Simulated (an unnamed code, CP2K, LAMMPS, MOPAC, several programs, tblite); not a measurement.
Energy against volume for ZnCdSe2 as one 4-atom ordering (P3m1) on the wurtzite lattice, at fixed shape and fractional coordinates, computed by several methods (PBE and r2SCAN, where shown, with plane waves in the unnamed code); the cell shown is that of r2SCAN. With free coordinates or axes held, a curve is too stiff, and on another method's shape its minimum isn't the method's own volume. It is trigonal, P3m1 (No. 156); conventional cell a = 4.154 Å, c = 6.882 Å, 25.72 Å³ an atom. Around Zn lie 4 Se at 2.45–2.51 Å; around Cd lie 4 Se at 2.61–2.65 Å; around Se lie 1 Zn at 2.45 Å and 3 Cd at 2.61 Å; around Se lie 3 Zn at 2.51 Å and 1 Cd at 2.65 Å. The structure was generated, not taken from experiment, and needn't be the ground state; spin polarisation is off. Energies count from each curve's lowest point; fits are third-order Birch-Murnaghan.

```cif
data_structure
_symmetry_space_group_name_H-M 'P 1'
_symmetry_Int_Tables_number 1
_cell_length_a 4.1543
_cell_length_b 4.1543
_cell_length_c 6.8822
_cell_angle_alpha 90.000
_cell_angle_beta 90.000
_cell_angle_gamma 120.000
_cell_volume 102.86
loop_
_atom_site_label
_atom_site_type_symbol
_atom_site_fract_x
_atom_site_fract_y
_atom_site_fract_z
_atom_site_occupancy
Zn1 Zn 0.33333 0.66667 0.99887 1
Cd1 Cd 0.66667 0.33333 0.50586 1
Se1 Se 0.33333 0.66667 0.35492 1
Se2 Se 0.66667 0.33333 0.89034 1
```

Question: CdTeZnSeHgS0.sw (LAMMPS), on the shape of its own relaxed cell, gives

| V (Å³/atom) | E (meV/atom) |
| --- | --- |
| 23.574 | 18.75 |
| 24.326 | 4.46 |
| 25.079 | 0.00 |
| 25.831 | 4.11 |
| 26.583 | 15.93 |

What equilibrium volume and bulk modulus follow?

Answer: V₀ = 25.08 Å³ an atom and B₀ = 61 GPa.

light PBE (260 eV and a coarse mesh), on the shape of the cell shown:
```
V (Å³/atom)  E (meV/atom)
     23.659         56.92
     24.687         26.80
     25.716          4.65
     26.745          0.00
     27.773          5.99
     28.802         29.84
```
The points scatter about the fit by more than 0.3 meV an atom, since at so low a cutoff the number of plane waves jumps with the volume, so no fit is quoted.

GFN2-xTB (tblite), on the shape of the cell shown, as a cluster of 72 atoms at the zone centre:
```
V (Å³/atom)  E (meV/atom)
     22.630        132.64
     24.173         58.74
     25.716         17.51
     27.259          0.00
     28.802          0.79
```
V₀ = 27.94 Å³ an atom and B₀ = 30 GPa.

PM7 (MOPAC), on the shape of the cell shown, as a cluster of 72 atoms at the zone centre:
```csv
V (Å³/atom),E (meV/atom)
22.630,270.73
24.173,99.35
25.716,16.49
27.259,0.00
28.802,28.25
```
The points scatter about the fit by more than 0.3 meV an atom, so no fit is quoted.

PBE/SZV (CP2K), on the shape of the cell shown:
```tsv
V (Å³/atom)	E (meV/atom)
22.630	237.62
24.173	105.07
25.716	31.36
27.259	0.09
28.802	0.00
```
V₀ = 28.02 Å³ an atom and B₀ = 50 GPa. The lowest point lies at an end of the range, so the fit is barely bracketed.

Wall time of the runs: PBE single point in the unnamed code (6 runs, 4 atoms), 1.4 to 1.8 s each on 2 threads. They ran on Arm Neoverse V2. The hosts were shared with other jobs. The unnamed code was a development build.
